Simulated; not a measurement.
# NaH (CsCl type): a single-point run

Aim: a sound single-point run of NaH (CsCl type). The structure is shown as the input types it.

Computed with an electronic-structure code (DFT, PBE, PAW with the program's default frozen-core files, scalar-relativistic, unless a step's input says otherwise).

2 further runs of the same task are left out: 2 that didn't finish. Runs told in other sessions of the task aren't counted.

## (1) Starting point

The structure is cubic, space group Pm-3m (No. 221). The conventional cell has a = 2.883 Å, b = 2.883 Å, c = 2.883 Å, α = 90.00°, β = 90.00°, γ = 90.00°. Around Na (site symmetry m-3m) lie 8 H at 2.50 Å. H (site symmetry m-3m) has 8 Na at 2.50 Å in its first shell of neighbours.

Structure file:

```cif
data_structure
_symmetry_space_group_name_H-M 'P 1'
_symmetry_Int_Tables_number 1
_cell_length_a 2.8829
_cell_length_b 2.8829
_cell_length_c 2.8829
_cell_angle_alpha 90.000
_cell_angle_beta 90.000
_cell_angle_gamma 90.000
_cell_volume 23.96
loop_
_atom_site_label
_atom_site_type_symbol
_atom_site_fract_x
_atom_site_fract_y
_atom_site_fract_z
_atom_site_occupancy
Na1 Na 0.00000 0.00000 0.00000 1
H1 H 0.50000 0.50000 0.50000 1
```

## (2) Input and run

input.yaml reads:

```yaml
crystal:
  lattice:
    - [2.8829087599, 0.0, 0.0]
    - [0.0, 2.8829087599, 0.0]
    - [0.0, 0.0, 2.8829087599]
  atoms:
    - { symbol: Na, position: [0.0, 0.0, 0.0] }
    - { symbol: H, position: [0.5, 0.5, 0.5] }
kpoints:
  mp_grid: { grid: [12, 12, 12] }
scf:
  occupations: { method: fermi_dirac, width: 0.08 }
  max_iter: 75
hamiltonian:
  xc: pbe
  pseudopotentials: { kind: paw }
output:
  forces: true
  stress: true
  eigenvalues: true
  populations: true
magnetization:
  spin_polarized: true
  initial_magnetization: 1
```

On the command line:

```console
$ dft run input.yaml --threads 1 --pin off --max-ram 2048MiB --backend cpu --events-out ev --progress --plain --runs-dir out
```

**Question.** How will this run end, and is anything wrong with its input?

The run converged and reported no error, with warnings (seeded moment not kept). Its log warns: «the starting moments were not kept: the SCF closed with an absolute magnetisation of 3.8e-7 μB, where they sum to 1 μB in size (2 sites) ...»

In the input, magnetization.spin_polarized is true; magnetization.initial_magnetization is 1. The typed moment seeds the first density and isn't held; the loop moved away from it. The run ends with a total moment of 0.00 μB.

Run again and compare: delete magnetization.spin_polarized and magnetization.initial_magnetization (the default then holds).

Of two timed runs behind this (inputs of 2 atoms), the shorter took 1.1 s of wall time and the longer 3.9 s, on one thread of Arm Neoverse V2. The hosts were shared with other jobs. The program was a development build.
